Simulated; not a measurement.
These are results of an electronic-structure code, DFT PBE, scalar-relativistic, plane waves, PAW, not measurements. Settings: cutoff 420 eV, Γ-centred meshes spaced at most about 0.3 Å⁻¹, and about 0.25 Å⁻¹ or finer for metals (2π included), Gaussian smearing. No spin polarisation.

These are static total energies at zero pressure.

Compare these two cells of Li2B3, each relaxed at this level.

1.

Space group P6/mmm (No. 191). a = 3.444 Å, b = 3.444 Å, c = 6.460 Å, α = 90.00°, β = 90.00°, γ = 120.00°
```json
{"atom": "Li", "site": "2e", "symmetry": "6mm", "x": "0.0000", "y": "0.0000", "z": "0.2702"}
{"atom": "B", "site": "3g", "symmetry": "mmm", "x": "0.5000", "y": "0.0000", "z": "0.5000"}
```

2.

Space group Cmcm (No. 63). a = 3.801 Å, b = 16.893 Å, c = 3.081 Å, α = 90.00°, β = 90.00°, γ = 90.00°
```json
{"atom": "Li", "site": "4c", "symmetry": "m2m", "x": "0.5000", "y": "0.2025", "z": "0.7500"}
{"atom": "Li", "site": "4c", "symmetry": "m2m", "x": "0.0000", "y": "0.4336", "z": "0.7500"}
{"atom": "B", "site": "4c", "symmetry": "m2m", "x": "0.0000", "y": "0.0214", "z": "0.7500"}
{"atom": "B", "site": "4c", "symmetry": "m2m", "x": "0.5000", "y": "0.3492", "z": "0.7500"}
{"atom": "B", "site": "4c", "symmetry": "m2m", "x": "0.0000", "y": "0.1312", "z": "0.7500"}
```

Problem. Which form is favoured at zero pressure, and by what margin per atom?

Solution. Cell 2 is lower, by 116 meV/atom. Cell 1 has space group P6/mmm (No. 191), 13.3 Å³/atom and no gap on its mesh; cell 2 has space group Cmcm (No. 63), 9.9 Å³/atom and no gap. Counting B atoms around Li (those within 1.25 times the shortest such distance or 1.15 times the sum of covalent radii; a plus sign parts nearer from farther groups; a slash parts the counts of unlike sites), cell 1 has Li 6 and cell 2 has Li 2+5/12. Cell 1 holds B–B nets (shortest 1.72 Å); cell 2 holds B–B chains (shortest 1.58 Å). In cell 1, Li is surrounded by 6 B at 2.27 Å; around B lie 4 B at 1.72 Å and 4 Li at 2.27 Å. In cell 2, Li on its first site is surrounded by 2 B at 2.25 Å, 5 B at 2.48–2.60 Å and 6 Li at 2.77–2.93 Å; Li on its second site is surrounded by 4 B at 2.38–2.41 Å, 8 B at 2.56–2.68 Å and 4 Li at 2.72–2.77 Å; B on its first site has 2 B at 1.70 Å, 1 B at 1.86 Å, 2 Li at 2.41 Å and 4 Li at 2.56 Å; 2 more sites not described. Both come from invented guesses. The lowest form computed isn't among them: it has space group C2/m (No. 12), 10.8 Å³/atom and lies 73 meV/atom below the best shown.

Weakly bound directions are ill-defined at this level, which has no dispersion term (P6/mmm), and this can change margins and order among such cells. Cells relaxed within their symmetry can be saddle points. Some candidate types were left out of the draw beforehand, so a known form may be missing.
